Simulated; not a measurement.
input.yaml

```yaml
crystal:
  lattice:
    - [3.2521762864, 0.0, 0.0]
    - [0.0, 3.2521762864, 0.0]
    - [0.0, 0.0, 3.2521762864]
  atoms:
    - { symbol: Bi, position: [0.0, 0.0, 0.0] }
hamiltonian:
  xc: r2scan
  pseudopotentials:
    kind: paw_fr
    paw:
      Bi: "pseudopotentials/Bi.paw"
basis:
  ecutwfc: 500
  fft_grid_basis: typed
kpoints:
  mp_grid: { grid: [10, 10, 10], shift: [0, 0, 0] }
magnetization:
  noncollinear: true
  spin_orbit: true
scf:
  occupations: { method: fermi_dirac, width: 0.1 }
output:
  write_density: true
  write_potential: true
  elf: true
  volumetric_format: npy
```

Terminal output

```
Engine: dft, x86_64-unknown-linux-gnu
Pseudopotentials: kind: paw_fr
Pseudopotential: Bi, paw_fr, valence charge 15, recommended cutoff 500 eV (meta_gga) 
Functional definition: r2SCAN
  parameter k0 = 0.174
  parameter k1 = 0.065
  parameter a1 = 4.9479
  exchange = r2scan_x(k0 = k0, k1 = k1, a1 = a1)
  correlation = r2scan_c
non-collinear run that drives no moment, with spin-orbit: no starting moment large enough to seed its density (crystal.atoms[].spin), no starting occupations that ask for one, no magnetisation constraint and no magnetic field, so the semilocal B_xc is pinned to zero
Crystal: 1 atoms, lattice volume = 34.397 Å³
Basis set: ecut = 500 eV, 895 PW (Γ), exchange–correlation on 96×96×96 points (64 copies of the dense FFT grid, shifted against one another)
Bands: 24, of which v1, the nominal top of the filled ones, is band 15 counted from 1 (14 counted from 0)
Symmetry: 48 space group operations + 48 with time reversal
Magnetic group: BNS 221.93 (UNI 1595), of the structure as read, at distance tolerance 3.3e-5 Å
k-points: 56 of 1000
Projection manifold: j_resolved (fully-relativistic pseudo-atomic orbitals)
Non-local potential: Bi, projectors of the file, l = 0: 2, l = 1: 4, l = 2: 4, l = 3: 4
PAW form: soft (Blöchl's): semilocal exchange-correlation on the pseudo side does not see the compensation charge
PAW frozen core: Bi, regenerated for the run's functional (the file was generated under x = pbe(κ = 0.804, μ = 0.2195149727645171), c = pbe(β = 0.06672455060314922))
PAW one-centre angular grid: Bi, 590 points (default); XC on 285 of its mesh's 2899 points in the sphere
Initial density: superposition of atomic densities (chi_scale 0.1, normalization cell)
Initial wavefunctions: pseudopotential atomic-orbital guess
Functional: x = r2scan, c = r2scan; τ floored in thin density (d = 2e-4 eV/Å³)
iter 1 solved again at ethr=1.45e-4 eV; its pass at ethr=3.10e-3 eV (dr2=2.17e-2 eV) is discarded
SCF iter   1: F=—  HF=-12377.337813 eV  |F-HF|=—  |Δ(HF+E_count)|=         —  Δρ=7.63e-3  dr2=2.06e-2  dr2_τ=3.93e-5  dr2_m=0.00e0 (ungated)  ethr=1.45e-4  |M|=0.00e0 ∫|m|=0.00e0 μB  |m|>n=0.0e0 m-floor=0.0e0 τ_xc=0.0e0  β_m=0.30  ⟨swp⟩=1.8  Hψ=5203  notcnv=0
SCF iter   2: F=—  HF=-12377.351757 eV  |F-HF|=—  |Δ(HF+E_count)|=   1.39e-2  Δρ=5.72e-3  dr2=1.11e-2  dr2_τ=2.92e-5  dr2_m=0.00e0 (ungated)  ethr=1.37e-4  |M|=0.00e0 ∫|m|=0.00e0 μB  |m|>n=0.0e0 m-floor=0.0e0 τ_xc=0.0e0  β_m=0.65  ⟨swp⟩=2.0  Hψ=827  notcnv=0
SCF iter   3: F=—  HF=-12377.360155 eV  |F-HF|=—  |Δ(HF+E_count)|=   8.40e-3  Δρ=3.79e-4  dr2=6.32e-5  dr2_τ=9.64e-7  dr2_m=0.00e0 (ungated)  ethr=7.42e-5  |M|=0.00e0 ∫|m|=0.00e0 μB  |m|>n=0.0e0 m-floor=0.0e0 τ_xc=0.0e0  β_m=0.74  ⟨swp⟩=2.0  Hψ=1079  notcnv=0  defer=2
SCF iter   4: F=—  HF=-12377.360186 eV  |F-HF|=—  |Δ(HF+E_count)|=   3.13e-5  Δρ=1.05e-4  dr2=2.08e-6  dr2_τ=1.72e-8  dr2_m=0.00e0 (ungated)  ethr=4.21e-7  |M|=0.00e0 ∫|m|=0.00e0 μB  |m|>n=0.0e0 m-floor=0.0e0 τ_xc=0.0e0  β_m=0.86  ⟨swp⟩=2.0  Hψ=822  notcnv=0  defer=2
SCF iter   5: F=-12377.360189 eV  HF=-12377.360189 eV  |F-HF|=1.15e-9  |Δ(HF+E_count)|=   2.88e-6  Δρ=1.07e-5  dr2=3.97e-8  dr2_τ=2.74e-10  dr2_m=0.00e0 (ungated)  ethr=6.67e-10  |M|=0.00e0 ∫|m|=0.00e0 μB  |m|>n=0.0e0 m-floor=0.0e0 τ_xc=0.0e0  ⟨swp⟩=6.7  Hψ=3104  notcnv=0
SCF 1 converged in 5 iterations: F = -12377.360189 eV  dr2 = 3.97e-8
SCF converged after 5 iterations
Magnetization: |M| = 0.0000 μB,  M = (+0.0000, +0.0000, +0.0000) μB
Absolute magnetization: 0.0000 μB (∫|m|)
  site 0: m = (+0.0000, +0.0000, +0.0000) μB, |m| = 0.0000 μB  (R = 1.34 Å)
Free energy (F): -12377.360189 eV
Harris-Foulkes:  -12377.360189 eV  (|F-HF|=1.15e-9)
Internal energy: -12377.354500 eV  (E = F + TS)
E sigma→0 (E₀):  -12377.357345 eV
Entropy (-TS):   -0.005689 eV (-5.689 meV/atom)
Fermi energy:    9.867734 eV
--- Per-component energies (eV) ---
  E_band       = -112.650100
  E_kinetic    = 303.010917
  E_local      = -1530.707368  (includes V_loc(G=0)·N_el)
  E_nonlocal   = 561.711425
  E_hartree    = 498.187072
  E_xc         = -141.049035
  E_vxc        = -156.738861  (∫ρ·V_xc dr)
  E_paw        = -10656.054400  (= ΣΔE_a)
  E_vpaw       = -297.280949  (= ΣTr[D̂ρ^β])
  E_aug_tail   = -0.000246  (compensation charges beyond the density's cutoff)
  E_vtau       = 10.973499  (kinetic-family band-sum trace: ∫τ·v_τ [+ j·A + Jᵃ·Aᵃ] dr)
  E_ewald      = -1413.302463
  E_core_change = 0.849598  (= ΣΔE_core)
  E_smearing   = -0.005689  (= −TS)
  E_closure    = -0.000000  (closes the sum)
  Σ components = -12377.360189   (vs F -12377.360189, Δ=0.00e0)
--- Band table (eV; the first three rows and the last of 56) ---
  k-point 0: bands = ["-15.1406", "-15.1406", "-15.1406", "-15.1406", "-12.2113", "-12.2113", "-12.2113", "-12.2113", "-11.9783", "-11.9783", "-3.6295", "-3.6295", "11.2101", "11.2101", "14.0247", "14.0247", "14.0247", "14.0247", "17.0173", "17.0173", "18.2659", "18.2659", "18.2659", "18.2659"]
  k-point 1: bands = ["-15.1411", "-15.1411", "-15.1334", "-15.1334", "-12.2117", "-12.2117", "-12.1984", "-12.1984", "-11.9847", "-11.9847", "-3.4986", "-3.4986", "10.7076", "10.7076", "13.1092", "13.1092", "14.1802", "14.1802", "17.4627", "17.4627", "18.3689", "18.3689", "19.7168", "19.7168"]
  k-point 2: bands = ["-15.1427", "-15.1427", "-15.1155", "-15.1155", "-12.2132", "-12.2132", "-12.1635", "-12.1635", "-12.0010", "-12.0010", "-3.1167", "-3.1167", "8.9038", "8.9038", "12.8671", "12.8671", "14.6215", "14.6215", "17.8880", "17.8880", "18.6797", "18.6797", "22.7344", "22.7344"]
  k-point 55: bands = ["-15.0690", "-15.0690", "-15.0690", "-15.0690", "-12.2036", "-12.2036", "-11.9688", "-11.9688", "-11.9688", "-11.9688", "2.5187", "2.5187", "6.7764", "6.7764", "9.1253", "9.1253", "9.1253", "9.1253", "15.7226", "15.7226", "15.7226", "15.7226", "15.9342", "15.9342"]
```

Launched by

```sh
dft run input.yaml --threads 1 --pin off --max-ram 3584MiB --backend cpu --events-out ev --progress --plain --runs-dir out
```

On 1 thread of Intel(R) Xeon(R) Platinum 8259CL CPU @ 2.50GHz (Skylake/Cascade Lake) (shared host) this took about 34 s of wall time and 28 s of CPU time.
